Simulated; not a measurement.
**WC-type LaSb**

The computed numbers are results of r²SCAN, scalar-relativistic (no spin polarisation) in a plane-wave PAW code at 500 eV, Γ-centred 10×10×8 mesh, 0.05 eV Gaussian smearing; PAW files: the program's generated set soft_2.

```cif
data_structure
_symmetry_space_group_name_H-M 'P-6m2'
_symmetry_Int_Tables_number 187
_cell_length_a 4.4870
_cell_length_b 4.4870
_cell_length_c 4.1256
_cell_angle_alpha 90.000
_cell_angle_beta 90.000
_cell_angle_gamma 120.000
_cell_volume 71.93
loop_
_atom_site_label
_atom_site_type_symbol
_atom_site_symmetry_multiplicity
_atom_site_Wyckoff_symbol
_atom_site_fract_x
_atom_site_fract_y
_atom_site_fract_z
_atom_site_occupancy
La1 La 1 a 0.00000 0.00000 0.00000 1
Sb1 Sb 1 f 0.66667 0.33333 0.50000 1
```

The start was a prototype's sites filled with these elements. The Crystallography Open Database lists the compound in space group Fm-3m (rock salt), so this is a trial structure.

The run used a cell of 2 atoms; the mesh refers to it.

| Item | Value |
| --- | --- |
| Volume | 35.97 Å³/atom |
| Band gap | zero (semimetal) |
| Density of states at the Fermi level | about 0.0002 states/(eV·atom) (so small a value isn't resolved on this mesh) |
| Bader charges | La 1.56; Sb -1.56 e |
| f electrons (orthogonalised atomic orbitals) | La 0.18 |
| Formation energy from the elements (0 K, uncorrected) | -1.29 eV/atom |
| Pressure derivative B0′ | 4.0 |

Q: Fill in the bulk modulus (Birch–Murnaghan) (r²SCAN).

A: 51 GPa.

Bader charges against formal ones: La +1.56 (+3), Sb −1.56 (−3). The cations give up 52 % of the formal charge; Bader charges stay under formal ones because the anions' density reaches into the cations' basins, the more so the higher the formal charge and the softer the anion.

Formal charges La³⁺, Sb³⁻ balance and leave closed shells on every ion, yet the run finds no gap: the anions' valence bands overlap the cations' empty bands. Semilocal functionals make gaps too small, by up to about 1 eV in such compounds, so the real crystal may have a narrow gap or be a semimetal.

These numbers lack spin–orbit coupling.

Wall-clock times with 2 atoms in the input, where recorded: r2SCAN fixed-volume relaxation (5 runs), 30 to 37 s each; r2SCAN single point, 39 s. They ran on 2 threads of Arm Neoverse V2. Launch command: `dft run input.yaml --threads 2 --pin off --max-ram 2662MiB --backend cpu --events-out ev --progress --plain --runs-dir out`. Each time covers all that its run computed. The hosts were shared with other jobs. The program was a development build.
